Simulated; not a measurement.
CaFI (Janus 2H monolayer), relaxed with r2SCAN. The sheet's in-plane cell has a = 3.883 Å, b = 3.883 Å (γ = 120.0°), and its outermost atoms lie 3.10 Å apart along the normal. Ca is surrounded by 3 F at 2.44 Å and 3 I at 3.10 Å; F is surrounded by 3 Ca at 2.44 Å and 1 I at 3.10 Å; I is surrounded by 3 Ca at 3.10 Å and 1 F at 3.10 Å.

```
Ca F I
1.0
     3.88328    0.00000    0.00000
    -1.94164    3.36302    0.00000
     0.00000    0.00000   30.51679
Ca F I
1 1 1
Cartesian
  0.0000 2.2420 9.3876
  1.9416 1.1210 10.3585
  1.9416 1.1210 7.2538
```
Two periodic directions, a and b.

The questions ask for values computed with an electronic-structure code on this geometry. The calculation is non-magnetic, and the structure need not be a phase that has been made.

Task: Is there a gap with PBE, and of what kind?

Result: With PBE the gap is 2.13 eV and direct, at Γ.

Task: Estimate the gap with LDA on 12×12×1.

Result: The LDA gap is direct at Γ: 1.99 eV. The gap differs by -0.14 eV from PBE's.

Task: How does the gap change from PBE to PBE+SOC (12×12×1)?

Result: With PBE+SOC the gap is 1.80 eV and direct, at Γ. The gap differs by -0.33 eV from PBE's.

Task: What does r2SCAN give for the gap (12×12×1 mesh)?

Result: With r2SCAN the gap is 2.54 eV and direct, at Γ. The gap differs by +0.41 eV from PBE's.

Task: How does the gap change from PBE to Hartree-Fock (6×6×1)?

Result: Hartree-Fock gives a direct gap of 6.20 eV at Γ. The gap differs by +4.07 eV from PBE's.

Task: Order these levels by the gap that they give, smallest first.
A. r2SCAN
B. PBE0
C. PBE
D. LDA
E. r2SCAN0
F. Hartree-Fock
G. HSE06

Result: D (1.99 eV), C (2.13 eV), A (2.54 eV), G (2.84 eV), B (3.53 eV), E (3.77 eV), F (6.20 eV).

Task: Roughly how does the cost of the LDA run (12×12×1) compare with r2SCAN's (12×12×1)?

Result: About 0.4 times as much (25 core-seconds against 60 core-seconds, on 4 threads of Arm Neoverse V2, with other jobs on the host).

Only the levels marked +SOC include spin-orbit coupling.

The meshes of the hybrids are coarse, so their gaps aren't converged to the digits shown.

For some runs the program warns that the potential is rough where the density is thin, which bears on empty states near the vacuum.
